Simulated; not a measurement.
## Pd, A15: geometry optimisation

Level of theory: DFT, RPBE, plane waves (420 eV) with PAW, scalar-relativistic. The PAW files were generated under PBE, with cores re-solved for the functional.

k-point mesh 5×5×5, Fermi-Dirac smearing 0.1 eV, no spin polarisation. Cell and atoms relax.

Starting structure:

```
CELL_PARAMETERS angstrom
4.90084 0.00000 0.00000
0.00000 4.90084 0.00000
0.00000 0.00000 4.90084
ATOMIC_POSITIONS crystal
Pd 0.00000 0.00000 0.00000
Pd 0.50000 0.50000 0.50000
Pd 0.25000 0.00000 0.50000
Pd 0.75000 0.00000 0.50000
Pd 0.50000 0.25000 0.00000
Pd 0.50000 0.75000 0.00000
Pd 0.00000 0.50000 0.25000
Pd 0.00000 0.50000 0.75000
```

**Question.** The pressure at the start is 18.1 GPa. By how much does the volume change?

**Answer.** From 14.71 to 16.27 Å³ per atom, 10.5 %. The final cell has a = 5.067 Å.

**Question.** How much energy does the relaxation gain?

**Answer.** 78.3 meV per atom.

Path of the relaxation (the plane waves are chosen anew near the end, which can shift the energy a little):

```csv
step,E − E(final) (meV/atom),V (Å³/atom),P (GPa),max force (eV/Å)
0,78.31,14.714,18.08,0.000
1,12.94,16.972,-5.22,0.000
2,1.14,16.408,-1.17,0.000
3,0.54,16.252,0.11,0.000
4,0.54,16.266,0.00,0.000
5,0.00,16.266,-0.04,0.000
```

Time and hardware: the RPBE relaxation behind this (8 atoms in its input) took 8.5 s on 4 threads of Arm Neoverse V1, with a peak memory of 0.54 GiB. The command was `dft run input.yaml --threads 4 --pin off --max-ram 8192MiB --backend cpu --events-out ev --progress --plain --runs-dir out`. The host was shared, so the time is rough. The program was a development build.
